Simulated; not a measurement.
## Charge transition levels of Si started in the widest void in α-quartz SiO2

Supercell of 73 atoms (a = 9.902 Å, b = 9.902 Å, c = 10.886 Å, α = 90.00°, β = 90.00°, γ = 120.00°), the single k point (¼, ¼, ¼) without its symmetry partners, the program with PAW and plane waves, without spin–orbit coupling. Each charge state was relaxed with PBEsol; other functionals are single points on PBEsol atoms; where several starts ran, each row takes the lowest. The valence top and gap of the host come from its small cell on a dense mesh, with the band extrema sought between the mesh points, lined up by the mean potential. Energies hold the monopole and alignment terms (assumed dielectric constant 4.5) and put the Fermi level at the host's valence top.

PBEsol (host gap 5.72 eV):

```
charge  energy less that of q = +4 (eV)  moment (μB)  nearest atoms to the placed atom or the middle of the vacant sites (Å)
    +4                            0.000  0 (no spin)                                          O 1.82, O 1.82, O 1.84, O 1.84
    +3                            0.241          1.0                                          O 1.86, O 1.86, O 1.94, O 1.95
    +2                           -0.540  0 (no spin)                                          O 1.88, O 1.99, O 2.17, O 2.43
    +1                            2.827          1.0                                        O 1.94, O 1.95, Si 2.63, Si 2.65
     0                            5.947  0 (no spin)                                        O 1.94, O 1.94, Si 2.40, Si 2.40
```

Where do the PBEsol transition levels lie? A level (q/q′) is [E(q′) − E(q)]/(q − q′).

Among the charges computed, from the valence top: (+4/+2) at -0.27 eV, below the gap; (+2/0) at 3.24 eV. The states +3, +1 are never the lowest among those computed.

With a host gap of 7.67 eV, estimate where HSE06 puts the levels of the charges +4, +3, +2, +1, 0.

Among the charges computed, from the valence top: (+4/+2) at 0.80 eV; (+2/0) at 4.58 eV. The states +3, +1 are never the lowest among those computed.

HSE06 (host gap 7.67 eV):

```csv
charge,energy less that of q = +4 (eV),moment (μB),nearest atoms to the placed atom or the middle of the vacant sites (Å)
+4,0.000,0 (no spin),"O 1.82, O 1.82, O 1.84, O 1.84"
+3,1.389,1.0,"O 1.86, O 1.86, O 1.94, O 1.95"
+2,1.600,0 (no spin),"O 1.88, O 1.99, O 2.17, O 2.43"
+1,6.306,1.0,"O 1.94, O 1.95, Si 2.63, Si 2.65"
0,10.761,0 (no spin),"O 1.94, O 1.94, Si 2.40, Si 2.40"
```

By HSE06 the formation energies against the elements at the valence top are -4.29 eV (q = +4), -2.91 eV (q = +3), -2.69 eV (q = +2), 2.01 eV (q = +1), 6.47 eV (q = 0). Which of these states is stable with the Fermi level 5.75 eV above the valence top?

E(q) + q·E_F gives 18.71 eV (q = +4), 14.34 eV (q = +3), 8.81 eV (q = +2), 7.76 eV (q = +1), 6.47 eV (q = 0), so q = 0 (charges beyond the list could lie lower).

A level within a few tenths of an eV of an edge may be shallow, or near the edge only because that functional's gap is too small. A cell of this size at one k point can't place a shallow carrier.

Each state relaxed from few starts and may have missed a lower structure; the structure can change with the charge, also beyond the atoms listed.

A level outside the gap means that one of its two charge states isn't stable for a Fermi level in the gap, in this cell.

Wall times, where recorded: PBEsol single point (4 runs, 2 to 72 atoms), 2.1 to 27 s each on 7 to 8 threads, plus one NVIDIA GB300 GPU for 2 of the runs; PBEsol relaxation (5 runs, 73 atoms), 13 s to 2.6 min each on 7 to 8 threads, plus one NVIDIA GB300 GPU for 3 of the runs; HSE06 single point (9 runs, 2 to 73 atoms), 3.9 s to 23 min each on 2 to 8 threads, plus one NVIDIA GB300 GPU for 4 of the runs. They ran on 2 to 8 threads of Arm Neoverse V2 (where recorded), plus one NVIDIA GB300 GPU for 9 of the runs. This isn't a like-for-like benchmark. Some machines were shared with other jobs. The program was a development build.
